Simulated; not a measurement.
# Formation energy of AuSb2 (CdI2-type structure)

Method: PBE, scalar-relativistic; no spin polarisation; PAW, 420 eV, Γ-centred 10×10×8 mesh, 0.05 eV Gaussian smearing. The datasets are the program's generated set soft_2.

The start was a prototype's sites filled with these elements. The Crystallography Open Database lists the compound in space groups Pa-3, Fm-3m, so this is a trial structure.

Symmetry: P-3m1, No. 164, trigonal system. Conventional cell: a = 4.188 Å, b = 4.188 Å, c = 5.052 Å, α = 90.00°, β = 90.00°, γ = 120.00°. Around Au (site symmetry -3m) lie 6 Sb at 2.82 Å. Sb (site symmetry 3m) has 3 Au at 2.82 Å and 3 Sb at 3.24 Å as nearest neighbours. (Neighbours are counted to 15 % beyond the shortest distance.)

The elements were computed in their standard states with the same datasets, cutoff and functional. Total energies depend on the potentials used, so only differences within one code and one set of settings carry meaning.

Energy of the relaxed cell (3 atoms, smearing extrapolated to zero): -26118.438 eV. Elements, in eV/atom: Au -13149.329, Sb -6484.489.

Problem. What is the formation energy?

Solution. [-26118.438 − (1 × -13149.329 + 2 × -6484.489)] / 3 = -0.04 eV/atom, or -4 kJ per mole of atoms.

The value is for 0 K, without zero-point energy. A negative value shows stability against the elements alone, not against other compounds or structures.

The calculation's cell holds 49 valence electrons, an odd number. Without magnetic order each band takes two, so one stays part-filled and the crystal must be a metal.

No spin–orbit coupling, a notable omission for heavy elements. Spin polarisation wasn't tried.

Time and hardware: the PBE single point behind this (3 atoms in its input) needed 33 s of wall time on 2 threads of Arm Neoverse V2, with a peak memory of 0.68 GiB. The command was `dft run input.yaml --threads 2 --pin off --max-ram 2662MiB --backend cpu --events-out ev --progress --plain --runs-dir out`. The host was shared, so the time is rough. The program was a development build.
